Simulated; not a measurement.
Mo3Se4 under strain — quadrupolar parameters

The cell is a structure deposited in the COD, relaxed with PBE at fixed cell and then changed (z stretched by 3 %, ions relaxed).

```
Mo Se
1.0
     4.77250    2.75540    3.84877
    -4.77250    2.75540    3.84877
     0.00000   -5.51081    3.84877
Mo Se
6 8
Direct
  0.22758 0.41543 0.55029
  0.55029 0.22758 0.41543
  0.41543 0.55029 0.22758
  0.77242 0.58457 0.44971
  0.44971 0.77242 0.58457
  0.58457 0.44971 0.77242
  0.38397 0.12484 0.74768
  0.74768 0.38397 0.12484
  0.12484 0.74768 0.38397
  0.61603 0.87516 0.25232
  0.25232 0.61603 0.87516
  0.87516 0.25232 0.61603
  0.22276 0.22276 0.22276
  0.77724 0.77724 0.77724
```

Atoms are numbered from 1 in the order listed; like atoms form one site, named after its first atom.

Level of theory: DFT, PBE, plane waves and PAW, scalar-relativistic, 420 eV cutoff, Γ-centred 6×6×6 k-points, Fermi–Dirac smearing 0.05 eV.

V_zz is the principal component of the electric field gradient with the largest magnitude, η = (V_xx − V_yy)/V_zz and C_Q = eQV_zz/h. Directions are in the Cartesian axes of the cell vectors above, for the atom listed; none is given where the gradient is under 0.02 or η is above 0.95.

```tsv
site	first atom	first shell	V_zz (10²¹ V/m²)	η	direction of V_zz (x, y, z)
Mo	1	5 Se at 2.54–2.64 Å; also 4 Mo at 2.68–2.82 Å	2.69	0.77	0.82 -0.57 0.03
Se7	7	4 Mo at 2.56–2.64 Å	-8.70	0.70	0.38 0.06 0.92
Se13	13	3 Mo at 2.54 Å	-4.21	0.00	0.00 0.00 1.00
```

An axis of threefold or higher order runs through Se13, so V_zz lies along it and η is zero.

With no gap above 0.1 eV, as in a metal, the gradients can converge slowly in k. Without spin–orbit coupling (the program notes it for Mo) the gradients can shift by some per cent, and by up to a factor of two, as the program warns.

Cost: the run behind this (14 atoms in its input) took 1.9 min (wall time) on 4 threads of Intel Xeon Platinum 8259CL (Skylake/Cascade Lake), with a peak memory of 2 GiB. The command was `dft run input.yaml --threads 4 --pin off --max-ram 8192MiB --backend cpu --events-out ev --progress --plain --runs-dir out`. The host was shared, so the time is rough. The program was a development build.
